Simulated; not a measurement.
# Rb2S: the cost of one run

Code: an electronic-structure code. G0W0, plane waves. Spin-unpolarised throughout; all numbers are computed.

1 further run of the same task is left out (it didn't finish).

**1. The cell**

The cell was relaxed beforehand with r2SCAN.

It is cubic, Fm-3m (No. 225); conventional cell a = 7.769 Å, 39.08 Å³ an atom. Around S lie 8 Rb at 3.36 Å; around Rb lie 4 S at 3.36 Å.

Coordinates:

```
S Rb
1.0
     0.00000    3.88448    3.88448
     3.88448    0.00000    3.88448
     3.88448    3.88448    0.00000
S Rb
1 2
Direct
  0.00000 0.00000 0.00000
  0.25000 0.25000 0.25000
  0.75000 0.75000 0.75000
```

**2. From HSE06, 60 empty bands, 80 eV**

input.yaml reads:

```yaml
crystal:
  lattice:
    - [0.0, 3.8844790087, 3.8844790087]
    - [3.8844790087, 0.0, 3.8844790087]
    - [3.8844790087, 3.8844790087, 0.0]
  atoms:
    - { symbol: S, position: [0.0, 0.0, 0.0] }
    - { symbol: Rb, position: [0.25, 0.25, 0.25] }
    - { symbol: Rb, position: [0.75, 0.75, 0.75] }
kpoints:
  mp_grid: { grid: [2, 2, 2] }
hamiltonian:
  xc: hse06
scf:
  occupations: { method: fixed }
gw:
  n_empty_bands: 60
  ecut_chi: 80
  qp_bands: [v1, c1]
  qp_kpoints: band_edges
  screening: { model: godby_needs }
```

Run with:

```console
dft run input.yaml --threads 4 --pin off --max-ram 3686MiB --backend cpu --events-out ev --progress --plain --runs-dir out
```

**Question.** How long does this run take on 4 threads of Arm Neoverse N1, shared host, and how much memory does it need?

About 17 s, with a peak of 0.54 GiB.
